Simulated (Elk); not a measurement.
## Band table of a virtual crystal with nuclear charges 79.21

```
cell (Å)
  -1.7210 1.7210 1.7210
  1.7210 -1.7210 1.7210
  1.7210 1.7210 -1.7210
atom  nuclear charge  fractional position
  1  79.21  0.0000 0.0000 0.0000
```

This is a prototype cell at a chosen volume, and whether it is the ground state is a separate question.

Level of theory: DFT with LDA, scalar-relativistic, in Elk 11.2.3 (with local patches); a Γ-centred 16×16×16 k mesh, Fermi–Dirac smearing of 0.054 eV, R·Kmax = 7.5, lmax = 8, sphere radii Z=79.21 2.60 bohr, no spin polarisation. all-electron APW+lo with Dirac cores.

Fractional nuclear charges stand for the mean of neighbouring elements (virtual-crystal approximation).

Spin–orbit coupling is left out of the bands (the Dirac cores keep it), which matters for the heavy atoms. Elk's basis wasn't converged run by run.

Path points, in fractions of the reciprocal vectors: Γ (0.000, 0.000, 0.000), H (0.500, -0.500, 0.500), N (0.000, 0.000, 0.500), P (0.250, 0.250, 0.250). The distance column jumps between branches of the path. Levels in eV from the Fermi level; bands 4 to 12, counted from the lowest band of the run. The gap is zero.

```
# k(1/Å) point b4 b5 b6 b7 b8 b9 b10 b11 b12
0.000 Γ -8.64 -4.66 -4.66 -4.66 -3.23 -3.23 17.06 17.06 17.06
0.183 - -8.49 -4.65 -4.65 -4.61 -3.31 -3.21 16.67 17.17 17.17
0.365 - -8.03 -4.62 -4.62 -4.47 -3.53 -3.14 15.88 16.37 16.97
0.548 - -7.30 -4.54 -4.54 -4.24 -3.85 -3.03 14.05 15.13 15.54
0.730 - -6.42 -4.39 -4.39 -4.26 -3.95 -2.85 12.22 13.64 13.64
0.913 - -5.64 -4.69 -4.15 -4.15 -3.62 -2.44 10.96 11.70 11.70
1.095 - -5.31 -5.10 -3.82 -3.82 -3.27 -1.46 9.87 9.87 10.19
1.278 - -5.46 -5.42 -3.39 -3.39 -2.94 0.11 8.22 8.22 9.74
1.460 - -5.74 -5.68 -2.95 -2.95 -2.67 2.01 6.87 6.87 9.22
1.643 - -5.91 -5.90 -2.58 -2.58 -2.49 4.06 5.94 5.94 8.18
1.825 H -5.97 -5.97 -2.41 -2.41 -2.41 5.61 5.61 5.61 6.95
2.010 - -5.91 -5.90 -2.65 -2.58 -2.41 4.45 5.30 5.94 8.45
2.194 - -5.74 -5.66 -3.20 -3.00 -2.38 3.29 4.49 6.84 10.39
2.379 - -5.57 -5.26 -3.87 -3.52 -2.33 2.57 3.41 8.05 11.54
2.563 - -5.63 -4.73 -4.51 -3.78 -2.27 2.19 2.21 9.41 11.92
2.747 - -5.95 -5.01 -4.09 -3.66 -2.22 1.04 2.00 10.74 12.02
2.932 - -6.25 -5.32 -3.45 -3.44 -2.18 0.06 1.92 11.82 12.04
3.116 N -6.37 -5.43 -3.37 -3.12 -2.17 -0.39 1.90 12.04 12.27
3.301 - -6.36 -5.40 -3.39 -3.12 -2.32 -1.61 3.44 12.25 12.62
3.485 - -6.41 -5.30 -3.51 -3.16 -3.10 -2.74 5.97 12.86 13.61
3.669 - -6.70 -5.14 -4.21 -3.44 -3.28 -3.18 8.80 13.83 15.06
3.854 - -7.35 -4.97 -4.56 -3.82 -3.45 -3.20 11.78 15.07 16.78
4.038 - -8.02 -4.81 -4.63 -4.27 -3.38 -3.22 14.70 16.33 17.59
4.223 - -8.48 -4.70 -4.65 -4.56 -3.28 -3.23 16.66 17.00 17.20
4.407 Γ -8.64 -4.66 -4.66 -4.66 -3.23 -3.23 17.06 17.06 17.06
4.593 - -8.48 -4.68 -4.68 -4.54 -3.26 -3.26 16.81 16.81 17.20
4.779 - -8.01 -4.76 -4.76 -4.17 -3.29 -3.29 15.63 15.63 16.21
4.965 - -7.30 -4.91 -4.91 -3.57 -3.31 -3.31 13.08 13.88 13.88
5.151 - -6.45 -5.06 -5.06 -3.29 -3.29 -2.69 10.13 12.12 12.12
5.337 - -5.62 -5.18 -5.18 -3.23 -3.23 -1.54 7.54 10.47 10.47
5.523 - -5.22 -5.22 -4.98 -3.16 -3.16 -0.15 5.51 8.97 8.97
5.709 - -5.17 -5.17 -4.69 -3.13 -3.13 1.15 4.44 7.62 7.62
5.895 - -5.04 -5.04 -4.78 -3.09 -3.09 1.65 5.09 6.46 6.46
5.988 P -4.95 -4.95 -4.95 -3.10 -3.10 1.66 5.95 5.95 5.95
6.081 - -5.15 -4.85 -4.85 -3.09 -3.09 1.67 5.50 5.50 6.98
6.267 - -5.50 -4.68 -4.68 -3.11 -3.11 1.75 4.82 4.82 9.32
6.453 - -5.65 -4.62 -4.62 -3.13 -3.13 1.93 4.44 4.44 11.88
6.639 - -5.50 -4.75 -4.75 -3.07 -3.07 2.18 4.38 4.38 14.44
6.825 - -5.04 -5.04 -5.03 -2.94 -2.94 2.50 4.57 4.57 15.78
7.011 - -5.38 -5.38 -4.29 -2.76 -2.76 2.94 4.90 4.90 13.92
7.197 - -5.70 -5.70 -3.43 -2.59 -2.59 3.58 5.25 5.25 11.15
7.383 - -5.91 -5.91 -2.71 -2.47 -2.47 4.56 5.51 5.51 8.58
7.569 H -5.97 -5.97 -2.41 -2.41 -2.41 5.61 5.61 5.61 6.95
9.150 P -4.95 -4.95 -4.95 -3.10 -3.10 1.66 5.95 5.95 5.95
9.241 - -5.09 -4.99 -4.77 -3.10 -3.10 1.66 5.14 6.07 6.77
9.423 - -5.29 -5.28 -4.31 -3.14 -3.09 1.67 3.57 7.01 8.40
9.606 - -5.73 -5.38 -3.72 -3.23 -3.10 1.74 2.10 8.58 9.93
9.788 - -6.12 -5.42 -3.31 -3.11 -3.00 0.79 1.83 10.44 11.19
9.971 - -6.34 -5.43 -3.36 -3.12 -2.31 -0.21 1.89 11.94 12.00
10.062 N -6.37 -5.43 -3.37 -3.12 -2.17 -0.39 1.90 12.04 12.27
```

The Elk run behind this took 29 s on one thread of Arm Neoverse N1. The command was `OMP_NUM_THREADS=1 elk`. The host was shared, so the time is rough.
